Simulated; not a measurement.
# Piezoelectric tensor of B2AsN

Method: DFT PBE+D3(BJ), scalar-relativistic, plane waves, PAW. Settings: 420 eV plane-wave cutoff, Γ-centred 15×15×6 mesh, fixed occupations. No spin polarisation.

Relaxed structure:
```xyz
4
Lattice="3.0425 0.0000 0.0000 -1.5213 2.6349 0.0000 0.0000 0.0000 7.1868" Properties=species:S:1:pos:R:3 pbc="T T T"
B     0.0000    1.7566    0.0000
B     1.5213    0.8783    3.5934
As    0.0000    1.7566    3.5934
N     1.5213    0.8783    0.0000
```

The cell was built by swapping an element in a database structure (itself possibly hypothetical) and relaxing; it need not be the stable form of this composition.

Problem. Give the clamped-ion proper piezoelectric stress tensor e_iJ (C/m², Voigt columns xx yy zz yz xz xy).

Solution.
```
x    0.000  0.000  0.000  0.000  0.000 -0.044
y   -0.044  0.044  0.000  0.000  0.000  0.000
z    0.000  0.000  0.000  0.000  0.000  0.000
```
Signs follow the orientation of the cell as given.

Run time: the PBE+D3(BJ) elastic-constant run behind this (4 atoms in its input) took 5.7 min of wall time on one thread (processor not recorded). The program was a development build.
